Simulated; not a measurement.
**HgP in the zincblende structure**

Computed with an electronic-structure code (plane waves, PAW, 500 eV cutoff): r²SCAN, scalar-relativistic, no spin polarisation, Γ-centred 10×10×10 mesh, 0.05 eV Gaussian smearing. The datasets are the program's generated set soft_2.

```cif
data_structure
_symmetry_space_group_name_H-M 'P 1'
_symmetry_Int_Tables_number 1
_cell_length_a 4.1175
_cell_length_b 4.1175
_cell_length_c 4.1175
_cell_angle_alpha 60.000
_cell_angle_beta 60.000
_cell_angle_gamma 60.000
_cell_volume 49.36
loop_
_atom_site_label
_atom_site_type_symbol
_atom_site_fract_x
_atom_site_fract_y
_atom_site_fract_z
_atom_site_occupancy
Hg1 Hg 0.00000 0.00000 0.00000 1
P1 P 0.25000 0.25000 0.25000 1
```

The cell came from substitution into a structure type; no database entry of this phase was matched, which doesn't show that none exists.

The cell above was scaled in volume, its shape and atoms being fixed by the lattice's symmetry. Energies are counted from the cell above.

The cell is relaxed to zero pressure at this level.

```
V (Å³/atom)  ΔE (meV/atom)  P from the stress (GPa)
     23.694           8.63                     2.92
     24.188           2.08                     1.38
     24.681           0.00                     0.01
     25.175           1.88                    -1.20
     25.669           7.27                    -2.27
     26.409          21.08                    -3.65
```

**Question.** Do the energies and the pressures agree? Compare −ΔE/ΔV between neighbouring points (1 meV/Å³ = 0.1602 GPa) with the mean of their pressures.

**Answer.** 
```
interval (Å³/atom)  −ΔE/ΔV (GPa)  mean P (GPa)
    23.69 to 24.19           2.1           2.2
    24.19 to 24.68           0.7           0.7
    24.68 to 25.18          -0.6          -0.6
    25.18 to 25.67          -1.8          -1.7
    25.67 to 26.41          -3.0          -3.0
```
They differ by 0.03 GPa at most.

**Question.** What do the two routes give for V0, B0 and B0′?

**Answer.** A third-order Birch–Murnaghan fit of the energies: V0 = 24.68 Å³/atom, B0 = 64 GPa, B0′ = 5.0. A polynomial of P in ln V, with B = −dP/d ln V at P = 0: V0 = 24.69 Å³/atom, B0 = 64 GPa, B0′ = 5.0.

B0·V0 = 64.2 GPa × 24.68 Å³ = 9.89 eV/atom sets the scale: near the minimum ΔE ≈ ½ B0 V0 x², with x = V/V0 − 1, and a pressure of 0.6 GPa squeezes the volume by about 1 %. At the ends of the curve: x = −4.0 % predicts 8.0 meV/atom and the run gives 8.6; x = +7.0 % predicts 24.2 meV/atom and the run gives 21.1. The lopsidedness is anharmonic: atoms resist being pushed together more than being pulled apart.

For elements this heavy, spin–orbit coupling would shift levels and gaps; it isn't included here. The cell is a metal with an odd number of electrons, and spin polarisation wasn't tried.

Run times: 6 of the runs behind this (r2SCAN single point; inputs of 2 atoms) took 4.7 to 28 s of wall time each (median 6 s), on 2 threads of Arm Neoverse V2. Launch command: `dft run input.yaml --threads 2 --pin off --max-ram 2662MiB --backend cpu --events-out ev --progress --plain --runs-dir out`. The hosts were shared, and the program was a development build.
